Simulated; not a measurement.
Molecular dynamics on a 2×2×2 supercell (16 atoms) of MgTe (rocksalt), relaxed with r2SCAN. Forces come from PBE in a plane-wave code: Langevin thermostat and barostat (NPT), 200 K, steps of 3 fs. Classical nuclei, no spin polarisation; a few dozen steps show the first response, not equilibrium. The structure comes from a prototype and may be hypothetical.

```yaml
crystal:
  lattice:
    - [0.0, 5.9508085512, 5.9508085512]
    - [5.9508085512, 0.0, 5.9508085512]
    - [5.9508085512, 5.9508085512, 0.0]
  atoms:
    - { symbol: Mg, position: [0.0, 0.0, 0.0] }
    - { symbol: Te, position: [0.25, 0.25, 0.25] }
    - { symbol: Mg, position: [0.0, 0.0, 0.5] }
    - { symbol: Te, position: [0.25, 0.25, 0.75] }
    - { symbol: Mg, position: [0.0, 0.5, 0.0] }
    - { symbol: Te, position: [0.25, 0.75, 0.25] }
    - { symbol: Mg, position: [0.0, 0.5, 0.5] }
    - { symbol: Te, position: [0.25, 0.75, 0.75] }
    - { symbol: Mg, position: [0.5, 0.0, 0.0] }
    - { symbol: Te, position: [0.75, 0.25, 0.25] }
    - { symbol: Mg, position: [0.5, 0.0, 0.5] }
    - { symbol: Te, position: [0.75, 0.25, 0.75] }
    - { symbol: Mg, position: [0.5, 0.5, 0.0] }
    - { symbol: Te, position: [0.75, 0.75, 0.25] }
    - { symbol: Mg, position: [0.5, 0.5, 0.5] }
    - { symbol: Te, position: [0.75, 0.75, 0.75] }
kpoints:
  mp_grid: { grid: [2, 2, 2] }
hamiltonian:
  xc: pbe
scf:
  occupations: { method: fermi_dirac, width: 0.02 }
md:
  ensemble: npt_langevin
  temperature: 200
  timestep: 3.0
  n_steps: 20
  initial_velocities: maxwell_boltzmann
  seed: 6937
```

Run as `dft run input.yaml --threads 4 --pin off --max-ram 3686MiB --backend cpu --events-out ev --progress --plain --runs-dir out`.

Q: What wall time did it need on 4 threads of Arm Neoverse V1 (shared host), load about 1.1 per core, and how much host memory at the peak?

A: About 2.3 min, with a peak of 1.7 GiB.

```csv
step,t (fs),T (K),free energy F from step 0 (meV/atom),kinetic energy (meV/atom),pressure (GPa),volume (Å³/atom),largest force (eV/Å)
0,0,188,0.0,24.2,1.13,26.34,0.00
1,3,196,0.1,25.3,1.12,26.35,0.08
2,6,191,0.4,24.7,1.06,26.38,0.17
3,9,202,1.0,26.1,0.99,26.43,0.25
4,12,206,1.7,26.6,0.92,26.49,0.31
5,15,206,2.7,26.7,0.85,26.54,0.37
6,18,171,3.7,22.2,0.75,26.60,0.43
7,21,169,4.8,21.9,0.66,26.67,0.46
8,24,150,5.8,19.4,0.55,26.75,0.49
9,27,150,7.1,19.3,0.45,26.83,0.52
10,30,119,8.3,15.4,0.33,26.92,0.54
11,33,120,9.5,15.5,0.21,27.01,0.55
12,36,106,10.8,13.7,0.09,27.10,0.56
13,39,114,12.1,14.7,0.00,27.19,0.56
14,42,108,13.4,14.0,-0.09,27.27,0.56
15,45,114,14.4,14.8,-0.19,27.35,0.56
16,48,121,15.2,15.7,-0.28,27.42,0.54
17,51,140,16.0,18.1,-0.36,27.49,0.53
18,54,118,16.8,15.3,-0.46,27.56,0.51
19,57,126,17.3,16.3,-0.53,27.62,0.49
20,60,135,17.7,17.5,-0.60,27.67,0.52
```

The temperature starts at 188 K, is lowest at step 12 (106 K, 36 fs) and ends at 135 K. The thermostat hasn't had time to restore it. The atoms start on their lattice sites with kinetic energy alone, so much of it first passes into potential energy.

Positions (Å) and forces (eV/Å) at step 20:
```
cell (Å): 0.000 6.049 6.049; 6.049 0.000 6.049; 6.049 6.049 0.000
Mg  -0.151   0.074   0.027     0.288  -0.247   0.086
Te   3.045   3.023   2.967    -0.508   0.078   0.106
Mg   3.154   3.023   0.062    -0.275  -0.117  -0.124
Te   6.078   6.002   3.044    -0.271   0.155   0.085
Mg   2.883  -0.136   2.977     0.265   0.180   0.007
Te   6.046   2.885   6.141    -0.006   0.370   0.032
Mg   5.804   3.081   3.099     0.489  -0.096   0.160
Te   9.055   6.021   5.972    -0.109  -0.092   0.007
Mg  -0.113   3.049   3.135     0.050  -0.017  -0.127
Te   3.062   6.016   6.063     0.143   0.057   0.016
Mg   3.064   6.065   3.114    -0.106  -0.104  -0.052
Te   6.124   9.046   6.151    -0.244   0.071  -0.237
Mg   2.926   2.992   6.115     0.413   0.081  -0.130
Te   6.069   6.078   9.095     0.020  -0.128   0.259
Mg   6.117   6.020   6.280    -0.228  -0.075  -0.370
Te   9.036   9.037   9.028     0.077  -0.116   0.283
```
